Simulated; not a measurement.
**Relaxing hafnium (A15)**

Level of theory: DFT, PBE, plane waves (420 eV) with PAW, scalar-relativistic.

k-point mesh 5×5×5, Fermi-Dirac smearing 0.1 eV, no spin polarisation. Cell and atoms relax.

Starting structure:

```
Hf
1.0
     5.63618    0.00000    0.00000
     0.00000    5.63618    0.00000
     0.00000    0.00000    5.63618
Hf
8
Direct
  0.00000 0.00000 0.00000
  0.50000 0.50000 0.50000
  0.25000 0.00000 0.50000
  0.75000 0.00000 0.50000
  0.50000 0.25000 0.00000
  0.50000 0.75000 0.00000
  0.00000 0.50000 0.25000
  0.00000 0.50000 0.75000
```

Question: The pressure at the start is 0.9 GPa. By how much does the volume change?

Answer: From 22.38 to 22.60 Å³ per atom, 1.0 %. The final cell has a = 5.654 Å.

Question: How much energy does the relaxation gain?

Answer: 0.6 meV per atom.

Run time: the PBE relaxation behind this (8 atoms in its input) took 45 s of wall time on 2 threads (processor not recorded). The program was a development build.
